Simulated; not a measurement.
**CsSb: start and end of a relaxation**

The cell of CsSb is invented: close-packed anion layers stacked A, repeated with a shift to B, with sites between them filled layer by layer (R-3m, No. 166) (elements of the layers in order: Sb). Its size is a rough estimate.

start:

Space group R-3m:H (No. 166). a = 5.544 Å, b = 5.544 Å, c = 13.702 Å, α = 90.00°, β = 90.00°, γ = 120.00°
| atom | site | symmetry | x | y | z |
| --- | --- | --- | --- | --- | --- |
| Cs | 3b | -3m | 0.3333 | 0.6667 | 0.1667 |
| Sb | 3a | -3m | 0.0000 | 0.0000 | 0.0000 |

All numbers below come from DFT PBE, scalar-relativistic, plane waves, PAW. Cutoff 420 eV, Gaussian smearing, Γ-centred meshes. Cell and atoms relax on a converged mesh. In metals the finer mesh still leaves noise of several meV/atom or more. The steps can't lower the symmetry of their start. No spin polarisation.

end:

Space group R-3m:H (No. 166). a = 3.805 Å, b = 3.805 Å, c = 19.183 Å, α = 90.00°, β = 90.00°, γ = 120.00°
| atom | site | symmetry | x | y | z |
| --- | --- | --- | --- | --- | --- |
| Cs | 3b | -3m | 0.6667 | 0.3333 | 0.8333 |
| Sb | 3a | -3m | 0.0000 | 0.0000 | 0.0000 |

The symmetry stays R-3m (No. 166). The end has the CuPt (L1_1) type. The volume per atom shrinks by 34.1 %, from 60.8 to 40.1 Å³. The shortest distance goes from 3.93 Å (Cs–Sb) to 3.80 Å (Cs–Cs and Sb–Sb). The ratio c/a of the conventional cell changes by a factor of 2.04. The energy falls by about 0.44 eV/atom (the start's value is from the coarse mesh).

```yaml
Volume_per_atom: 40.08 Å³
Density: 5.28 g/cm³
Energy_over_the_elements: +0.01 eV/atom
Gap_on_the_18×18×18_mesh_of_the_2-atom_cell: 0 eV (a metal)
```

The zero of energy is the elements' standard structures at the same level; no fitted shifts are applied. The formation energy is too near zero to say whether this cell lies below the elements.

The last run used Gaussian smearing of 0.10 eV. For metals, differences of a few meV/atom aren't resolved. These runs have no spin–orbit coupling, which can matter for Sb. A structure relaxed within its symmetry needn't be a true minimum. In all, the 3 runs took 9.9 min on 1 thread of Arm Neoverse V1 (shared host).
